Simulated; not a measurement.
**An added Ag started as a split pair with an O atom in α-quartz SiO2, 73 atoms, charge +1**

All numbers come from an electronic-structure code (PAW, plane waves, no spin–orbit coupling) at the single k point (¼, ¼, ¼) without its symmetry partners. The atoms were relaxed with PBEsol in a fixed cell; other functionals are single points on those atoms unless said otherwise. The valence top and gap of the host come from its small cell on a dense mesh, with the band extrema sought between the mesh points, lined up by the mean potential, PBEsol gap 5.72 eV, HSE06 gap 7.67 eV. The charge correction uses an assumed dielectric constant of 4.5.

Relaxed structure:

```cif
data_structure
_symmetry_space_group_name_H-M 'P 1'
_symmetry_Int_Tables_number 1
_cell_length_a 9.9016
_cell_length_b 9.9016
_cell_length_c 10.8859
_cell_angle_alpha 90.000
_cell_angle_beta 90.000
_cell_angle_gamma 120.000
_cell_volume 924.29
loop_
_atom_site_label
_atom_site_type_symbol
_atom_site_fract_x
_atom_site_fract_y
_atom_site_fract_z
_atom_site_occupancy
Si1 Si 0.22957 0.98433 0.15674 1
Si2 Si 0.22966 0.99298 0.67738 1
Si3 Si 0.24731 0.50436 0.17444 1
Si4 Si 0.23996 0.49020 0.66011 1
Si5 Si 0.73350 0.00149 0.15681 1
Si6 Si 0.74243 0.01050 0.67746 1
Si7 Si 0.72323 0.48922 0.17198 1
Si8 Si 0.73180 0.50588 0.66269 1
Si9 Si 0.99322 0.23568 0.33465 1
Si10 Si 0.00669 0.24237 0.83910 1
Si11 Si 0.99437 0.73427 0.33199 1
Si12 Si 0.99515 0.72008 0.84196 1
Si13 Si 0.48654 0.19946 0.33000 1
Si14 Si 0.50426 0.24680 0.82935 1
Si15 Si 0.50311 0.75886 0.33198 1
Si16 Si 0.50273 0.72957 0.82804 1
Si17 Si 0.27040 0.26520 0.00619 1
Si18 Si 0.24065 0.23516 0.50240 1
Si19 Si 0.26211 0.75237 0.99557 1
Si20 Si 0.25539 0.75907 0.49964 1
Si21 Si 0.77198 0.27454 0.99274 1
Si22 Si 0.75749 0.26086 0.50244 1
Si23 Si 0.75531 0.74842 0.00487 1
Si24 Si 0.78517 0.79581 0.50434 1
O1 O 0.21250 0.13035 0.11081 1
O2 O 0.18569 0.11532 0.61551 1
O3 O 0.21955 0.63708 0.11305 1
O4 O 0.20814 0.61894 0.59664 1
O5 O 0.70459 0.12709 0.08525 1
O6 O 0.71110 0.14222 0.61757 1
O7 O 0.68249 0.61405 0.11131 1
O8 O 0.71568 0.64931 0.60164 1
O9 O 0.36412 0.04120 0.26256 1
O10 O 0.37553 0.08198 0.77039 1
O11 O 0.38291 0.58401 0.28085 1
O12 O 0.37533 0.56840 0.76305 1
O13 O 0.86026 0.08274 0.26566 1
O14 O 0.86219 0.07810 0.79188 1
O15 O 0.84602 0.57142 0.28480 1
O16 O 0.86617 0.56967 0.76601 1
O17 O 0.39368 0.24174 0.43590 1
O18 O 0.43109 0.29537 0.94276 1
O19 O 0.42218 0.80931 0.43618 1
O20 O 0.42286 0.78329 0.93252 1
O21 O 0.92001 0.29576 0.44032 1
O22 O 0.94174 0.31675 0.94016 1
O23 O 0.93735 0.81298 0.43657 1
O24 O 0.91604 0.76397 0.95377 1
O25 O 0.10929 0.18492 0.39824 1
O26 O 0.13667 0.21140 0.90179 1
O27 O 0.12213 0.69944 0.39394 1
O28 O 0.12236 0.67760 0.89484 1
O29 O 0.62165 0.18264 0.39795 1
O30 O 0.64964 0.23169 0.88055 1
O31 O 0.64996 0.75283 0.39831 1
O32 O 0.63367 0.69992 0.89134 1
O33 O 0.08649 0.37550 0.23752 1
O34 O 0.07943 0.35797 0.72181 1
O35 O 0.06652 0.85245 0.21660 1
O36 O 0.07536 0.86670 0.74874 1
O37 O 0.56346 0.34615 0.23299 1
O38 O 0.56577 0.38091 0.72269 1
O39 O 0.56742 0.87825 0.21855 1
O40 O 0.57939 0.86422 0.72326 1
O41 O 0.30433 0.42633 0.07127 1
O42 O 0.29549 0.40987 0.55396 1
O43 O 0.28214 0.91683 0.04249 1
O44 O 0.27618 0.91228 0.56876 1
O45 O 0.79393 0.42479 0.06923 1
O46 O 0.77283 0.42392 0.54998 1
O47 O 0.79143 0.91317 0.06402 1
O48 O 0.82054 0.95397 0.57171 1
Ag1 Ag 0.55356 0.49721 0.41839 1
```

Chemical potentials μ are those of reference phases of the elements at zero temperature by the same functional (the usual solids, diamond for C, grey Sn, and the molecules H2, N2, O2, F2, Cl2, Br2 and S8).

```csv
functional,E(defect) − E(host) − Σ nμ + q·E_VBM (eV),monopole (eV),alignment (eV),formation energy at E_F = VBM (eV),moment (μB),"wall time, shared host"
PBEsol,-0.86,0.47,0.27,-0.12,0 (no spin),15 s on NVIDIA GB300 (relaxation)
HSE06,-2.16,0.47,0.27,-1.42,0 (no spin),34 s on NVIDIA GB300
```

HSE06 one-electron levels near the gap (the ten most localised at most), from the host's valence top, not corrected for the charge's images:

```tsv
level (eV)	spin	filling	atoms sharing it	element of the atom with most weight
-0.08	both	2.00	24.4	spread
-0.07	both	2.00	21.3	Ag
-0.02	both	2.00	25.9	spread
0.03	both	2.00	20.1	Ag
0.05	both	2.00	25.1	spread
0.14	both	2.00	22.3	spread
0.20	both	2.00	10.0	Ag
0.24	both	2.00	4.3	Ag
1.14	both	2.00	2.7	Ag
7.69	both	0.00	8.2	Ag
```

All elements are taken at their own reference at once; growth conditions shift these energies, within the limits that competing phases set.

One k point and a cell of this size can leave errors of several tenths of an eV in such numbers.
